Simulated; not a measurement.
A crystal relaxed with r2SCAN+rVV10 in a plane-wave code has space group I4/mmm (No. 139) and a = 3.974 Å, c = 12.681 Å.

| atom | site | x | y | z |
| --- | --- | --- | --- | --- |
| Xx | 4e | 0.0000 | 0.0000 | 0.3466 |
| Te | 2a | 0.0000 | 0.0000 | 0.0000 |
| O | 4d | 0.5000 | 0.0000 | 0.2500 |

The r2SCAN gap is indirect, 0.19 eV (N to X), below the direct gap of 1.48 eV at Γ. A second conduction valley, at Γ, lies only 21 meV higher, so their order isn't settled. With HSE06 the valence top lies at N and the conduction bottom at X, 0.35 eV higher; the smallest vertical gap, at Γ, is 1.72 eV. A second conduction valley, at Γ, lies only 9 meV higher, so their order isn't settled. With PBE the bands overlap by 0.12 eV (counted from 1, band 29 peaks at N and band 30 bottoms out at Γ): no gap. Meshes: r2SCAN 10×10×10, HSE06 6×6×6, PBE 10×10×10.

**Question.** Which element is Xx?
A. Bi
B. Sb
C. N
D. P

**Answer.** A. Xx is Bi: Bi2TeO2 on the sites of the oxychalcogenide structure (relaxed group I4/mmm). Bi is surrounded by 4 O at 2.33 Å and 4 Te at 3.42 Å; Te is surrounded by 8 Bi at 3.42 Å; O is surrounded by 4 Bi at 2.33 Å.

The values are computed, spin-unpolarised, and not measurements.

Spin-orbit coupling is left out; in compounds of Pb, Bi, Tl or Hg it can lower a gap by up to about 1 eV, split its edges or invert the bands.

Where bands overlap the cell is a metal at that level, and these k meshes limit energies, forces and stress. Overlaps of a few tenths of an eV in semilocal functionals can be an artefact that a hybrid or GW lifts.

Run times: 5 timed runs behind this (inputs of 5 atoms) took 12 s to 2.6 min of wall time each (median 37 s), on 2 threads of AMD EPYC 7R13 (Zen 3), plus one NVIDIA H100 GPU for one of the runs. For example: PBE band structure, 12 s on 2 threads; r2SCAN single point, 18 s on 2 threads; r2SCAN+rVV10 relaxation, 63 s on 2 threads; HSE06 single point, 2.6 min on one NVIDIA H100 GPU, with 2 threads. Each time covers all that its run computed. The hosts were shared with other jobs. The program was a development build.
